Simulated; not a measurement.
AlB2As3 as one 6-atom ordering (Imm2) on the zincblende lattice, relaxed with r2SCAN. The symmetry is Imm2 (No. 44, orthorhombic); a = 3.559 Å, b = 10.788 Å, c = 5.157 Å in the conventional setting, 16.50 Å³ an atom. Around B lie 4 As at 2.09–2.14 Å; around As lie 3 B at 2.09–2.14 Å and 1 Al at 2.44 Å; around Al lie 4 As at 2.38–2.44 Å; around As lie 2 B at 2.10 Å and 2 Al at 2.38 Å.

4 runs of a plane-wave code on this cell differ in the functional (and in the settings that go with it). Levels are in eV from each run's valence top; v1 is the last filled band, c1 the first empty one.

Run A, mean stress +1.9 GPa (compression positive):
```
point     v2     v1    c1    c2
    Γ  -0.54   0.00  1.38  1.79
    X  -1.61  -0.23  0.62  1.05
   F₀  -3.14  -2.28  0.81  1.39
```

Run B, mean stress 0.0 GPa (compression positive):
```
point     v2     v1    c1    c2
    Γ  -0.54   0.00  1.65  2.10
    X  -1.63  -0.26  0.91  1.29
   F₀  -3.30  -2.38  1.09  1.68
```

Run C, mean stress -0.8 GPa (compression positive):
```
point     v2     v1    c1    c2
    Γ  -0.55   0.00  2.79  3.25
    X  -1.70  -0.28  1.93  2.36
   F₀  -3.46  -2.48  2.10  2.72
```

Run D, mean stress -0.7 GPa (compression positive):
```
point     v2     v1    c1    c2
    Γ  -0.55   0.00  2.11  2.58
    X  -1.69  -0.26  1.26  1.69
   F₀  -3.42  -2.45  1.44  2.05
```

Task: Match the runs to PBE, r2SCAN, HSE06, PBE0.

Result: A is PBE, B is r2SCAN, C is PBE0, D is HSE06. In order of the gap: PBE 0.53, r2SCAN 0.82, HSE06 1.15, PBE0 1.81 eV. The stress vanishes for r2SCAN, which relaxed the cell.

All values are calculated for a non-magnetic cell, which may be hypothetical.

The runs are scalar-relativistic, without spin-orbit coupling.

The program warns that its thresholds are loose for a hybrid's stress.

Wall-clock times with 6 atoms in the input: PBE band structure, 17 s; r2SCAN single point, 23 s; r2SCAN relaxation, 83 s; PBE relaxation, 1.8 min; HSE06 single point, 9.4 min; PBE0 single point, 11 min. They ran on 4 threads of AMD EPYC (Zen 3). Launch command: `dft run input.yaml --threads 4 --pin off --max-ram 6451MiB --backend cpu --events-out ev --progress --plain --runs-dir out`. Each time covers all that its run computed. The hosts were shared, so the times are rough. The program was a development build.
